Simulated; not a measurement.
Molecular dynamics on a 2×2×1 supercell (16 atoms) of GeSe (wurtzite), relaxed with r2SCAN. Forces come from PBE in a PAW code: constant energy and volume (NVE), velocities drawn at 2200 K, steps of 1.5 fs. Classical nuclei, no spin polarisation; a few dozen steps show the first response, not equilibrium. The structure comes from a prototype and may be hypothetical.

```yaml
crystal:
  lattice:
    - [9.5181691911, 0.0, 0.0]
    - [-4.7590845956, 8.242976317, 0.0]
    - [0.0, 0.0, 5.8306805689]
  atoms:
    - { symbol: Ge, position: [0.1666666667, 0.3333333333, -0.0317964607] }
    - { symbol: Ge, position: [0.3333333333, 0.1666666667, 0.4682035393] }
    - { symbol: Se, position: [0.1666666667, 0.3333333333, 0.4067964607] }
    - { symbol: Se, position: [0.3333333333, 0.1666666667, 0.9067964607] }
    - { symbol: Ge, position: [0.1666666667, 0.8333333333, -0.0317964607] }
    - { symbol: Ge, position: [0.3333333333, 0.6666666667, 0.4682035393] }
    - { symbol: Se, position: [0.1666666667, 0.8333333333, 0.4067964607] }
    - { symbol: Se, position: [0.3333333333, 0.6666666667, 0.9067964607] }
    - { symbol: Ge, position: [0.6666666667, 0.3333333333, -0.0317964607] }
    - { symbol: Ge, position: [0.8333333333, 0.1666666667, 0.4682035393] }
    - { symbol: Se, position: [0.6666666667, 0.3333333333, 0.4067964607] }
    - { symbol: Se, position: [0.8333333333, 0.1666666667, 0.9067964607] }
    - { symbol: Ge, position: [0.6666666667, 0.8333333333, -0.0317964607] }
    - { symbol: Ge, position: [0.8333333333, 0.6666666667, 0.4682035393] }
    - { symbol: Se, position: [0.6666666667, 0.8333333333, 0.4067964607] }
    - { symbol: Se, position: [0.8333333333, 0.6666666667, 0.9067964607] }
kpoints:
  mp_grid: { grid: [3, 3, 2] }
hamiltonian:
  xc: pbe
scf:
  occupations: { method: fermi_dirac, width: 0.19 }
md:
  ensemble: nve
  temperature: 2200
  timestep: 1.5
  n_steps: 30
  initial_velocities: maxwell_boltzmann
  seed: 8017
```

Command: `dft run input.yaml --threads 4 --pin off --max-ram 3686MiB --backend cpu --events-out ev --progress --plain --runs-dir out`. It ended after 7.6 min on 4 threads of Arm Neoverse V1, on a shared host; peak host memory 2.1 GiB.

| step | t (fs) | T (K) | free energy F from step 0 (meV/atom) | kinetic energy (meV/atom) | largest force (eV/Å) |
| --- | --- | --- | --- | --- | --- |
| 0 | 0 | 2200 | 0.0 | 266.6 | 0.01 |
| 1 | 1.5 | 2199 | 0.2 | 266.4 | 0.07 |
| 2 | 3 | 2194 | 0.7 | 265.9 | 0.14 |
| 3 | 4.5 | 2186 | 1.7 | 264.9 | 0.21 |
| 4 | 6 | 2175 | 3.0 | 263.6 | 0.29 |
| 5 | 7.5 | 2161 | 4.7 | 261.9 | 0.37 |
| 6 | 9 | 2143 | 6.8 | 259.7 | 0.47 |
| 7 | 10.5 | 2123 | 9.3 | 257.2 | 0.57 |
| 8 | 12 | 2099 | 12.2 | 254.4 | 0.68 |
| 9 | 13.5 | 2072 | 15.5 | 251.1 | 0.80 |
| 10 | 15 | 2042 | 19.2 | 247.4 | 0.93 |
| 11 | 16.5 | 2008 | 23.2 | 243.4 | 1.08 |
| 12 | 18 | 1972 | 27.6 | 239.0 | 1.23 |
| 13 | 19.5 | 1933 | 32.4 | 234.2 | 1.40 |
| 14 | 21 | 1891 | 37.5 | 229.1 | 1.57 |
| 15 | 22.5 | 1846 | 42.9 | 223.7 | 1.76 |
| 16 | 24 | 1799 | 48.6 | 218.0 | 1.96 |
| 17 | 25.5 | 1750 | 54.6 | 212.0 | 2.17 |
| 18 | 27 | 1699 | 60.7 | 205.9 | 2.38 |
| 19 | 28.5 | 1647 | 67.0 | 199.6 | 2.60 |
| 20 | 30 | 1594 | 73.4 | 193.2 | 2.81 |
| 21 | 31.5 | 1542 | 79.8 | 186.8 | 3.02 |
| 22 | 33 | 1489 | 86.1 | 180.5 | 3.23 |
| 23 | 34.5 | 1439 | 92.3 | 174.3 | 3.42 |
| 24 | 36 | 1390 | 98.2 | 168.4 | 3.58 |
| 25 | 37.5 | 1344 | 103.8 | 162.8 | 3.73 |
| 26 | 39 | 1301 | 109.0 | 157.6 | 3.84 |
| 27 | 40.5 | 1262 | 113.7 | 152.9 | 3.92 |

The temperature goes from 2200 K to 1262 K in 40.5 fs. The atoms start on their lattice sites with kinetic energy alone, so much of it first passes into potential energy. The conserved energy stays within 0.05 meV an atom. By the last step the atoms have moved 0.30 Å in the root mean square, the drift of the whole cell taken out, 0.43 Å at most. The job's limit cut the run after 27 of 30 steps.

Positions (Å) and forces (eV/Å) at step 27:
```
Ge   0.046   2.876  -0.484    -0.324  -0.576   0.462
Ge   2.643   1.542   2.696    -0.925  -0.736  -0.330
Se   0.074   2.805   2.279    -0.052  -0.515  -0.082
Se   2.131   1.050   5.154    -0.005   3.276  -0.013
Ge  -2.484   7.193  -0.119     0.645  -3.795   0.763
Ge  -0.222   5.223   2.716     0.232   0.786  -0.145
Se  -2.195   7.204   2.421    -0.312   0.271  -0.397
Se   0.057   5.248   5.250     0.220   0.853  -0.018
Ge   4.687   2.508  -0.078    -0.080   0.746  -0.668
Ge   7.421   1.231   2.913    -0.322   0.355  -0.510
Se   4.822   2.873   2.351     1.009  -0.615   0.683
Se   7.062   1.677   5.383     0.183  -0.186   0.153
Ge   2.518   6.931  -0.163     0.051  -0.234  -0.178
Ge   4.439   5.298   2.870     0.392   1.017  -0.080
Se   2.178   6.840   2.259    -0.216  -0.345   0.456
Se   4.896   5.433   5.381    -0.497  -0.304  -0.098
```
